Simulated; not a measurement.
# BaO: the cost of one run

Method: DFT LDA, scalar-relativistic, plane waves, PAW.

### 1 The system as given

Symmetry: Fm-3m, No. 225, cubic system. Conventional cell: a = 5.500 Å, b = 5.500 Å, c = 5.500 Å, α = 90.00°, β = 90.00°, γ = 90.00°. Ba (site symmetry m-3m) is surrounded by 6 O at 2.75 Å. Around O (site symmetry m-3m) lie 6 Ba at 2.75 Å.

Structure file:

```cif
data_structure
_symmetry_space_group_name_H-M 'P 1'
_symmetry_Int_Tables_number 1
_cell_length_a 3.8891
_cell_length_b 3.8891
_cell_length_c 3.8891
_cell_angle_alpha 60.000
_cell_angle_beta 60.000
_cell_angle_gamma 60.000
_cell_volume 41.59
loop_
_atom_site_label
_atom_site_type_symbol
_atom_site_fract_x
_atom_site_fract_y
_atom_site_fract_z
_atom_site_occupancy
Ba1 Ba 0.00000 0.00000 0.00000 1
O1 O 0.50000 0.50000 0.50000 1
```

The structure comes from the Crystallography Open Database.

(A quick probe on a coarse mesh, which set the mesh and smearing, is not shown.)

### 3 Full relaxation

input.yaml reads:

```yaml
crystal:
  lattice:
    - [0.0, 2.75, 2.75]
    - [2.75, 0.0, 2.75]
    - [2.75, 2.75, 0.0]
  atoms:
    - { symbol: Ba, position: [0.0, 0.0, 0.0] }
    - { symbol: O, position: [0.5, 0.5, 0.5] }
basis:
  ecutwfc: 420
kpoints:
  mp_grid: { grid: [8, 8, 8] }
hamiltonian:
  xc: lda
scf:
  occupations: { method: gaussian, width: 0.02 }
output:
  forces: true
  stress: true
  eigenvalues: true
relax:
  adjacent_minimum: "off"
  f_tol: 0.005
  max_steps: 80
  cell: { stress_tol: 0.05 }
```

Started as:

```
> dft run input.yaml --threads 1 --pin off --max-ram 2560MiB --backend cpu --events-out ev --progress --plain --runs-dir out
```

What time and memory should one allow on 1 thread of an Arm CPU, shared host?

About 7.8 s, with a peak of 0.29 GiB.
